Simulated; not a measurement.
RbH, CsCl type, relaxed with r2SCAN in a plane-wave code. The symmetry is Pm-3m (No. 221, cubic); a = 3.568 Å in the conventional setting, 22.72 Å³ an atom. Rb is surrounded by 8 H at 3.09 Å; H is surrounded by 8 Rb at 3.09 Å.

The axes x, y and z are those of this cell:
```
CELL_PARAMETERS angstrom
3.56842 0.00000 0.00000
0.00000 3.56842 0.00000
0.00000 0.00000 3.56842
ATOMIC_POSITIONS crystal
Rb 0.00000 0.00000 0.00000
H 0.50000 0.50000 0.50000
```

Unstrained: With PBE the valence top lies at R and the conduction bottom at X, 2.370 eV higher; the smallest vertical gap, at X, is 3.235 eV. r2SCAN gives an indirect gap of 2.942 eV, from R to X; the least direct gap is 3.813 eV at X. HSE06 gives an indirect gap of 3.317 eV, from R to X; the least direct gap is 4.301 eV at X. Meshes: PBE 8×8×8, r2SCAN 8×8×8, HSE06 6×6×6. Strains are changes of length per length, and xy shears are angles. After each strain the atoms were relaxed again with r2SCAN within the symmetry that the strain leaves, so tilts or polar shifts that break it weren't tested; points keep the names that they have in the unstrained zone. No spin polarisation and no zero-point or thermal motion; the cell was built from a prototype and may be hypothetical.

Q: Estimate what xy shear, engineering strain (angle) -4.03 % does to the gap.

A: PBE: the gap goes from 2.370 to 2.368 eV (-0.002 eV). r2SCAN: the gap goes from 2.942 to 2.939 eV (-0.003 eV). HSE06: the gap goes from 3.317 to 3.316 eV (-0.001 eV). The r2SCAN energy rises by 0.7 meV an atom.

Q: For epitaxial -0.44 % in the plane normal to [111], how far does the free direction move, and what happens to the gap?

A: The normal strain at zero normal stress is +0.51 %, 1.16 of the in-plane strain with the sign turned. PBE: the gap goes from 2.370 to 2.376 eV (+0.006 eV). r2SCAN: the gap goes from 2.942 to 2.948 eV (+0.006 eV).

The meshes of the hybrids are coarse, so their gaps aren't converged to the digits shown.

Run times: 11 timed runs behind this (inputs of 2 atoms) needed 1.4 s to 2.7 min of wall time each (median 6.1 s), on 2 to 4 threads (processor not recorded). Of these: PBE band structure, 1.4 s on 2 threads; PBE single point (2 runs), 5.7 to 5.8 s each on 4 threads; PBE relaxation, 5.8 s on 2 threads; r2SCAN relaxation, 6.1 s on 2 threads; r2SCAN single point (3 runs), 3.1 to 14 s each on 2 to 4 threads; HSE06 single point (2 runs), 33 s to 2.7 min each on 2 to 4 threads. The times give a sense of scale, and aren't a controlled comparison. The program was a development build.
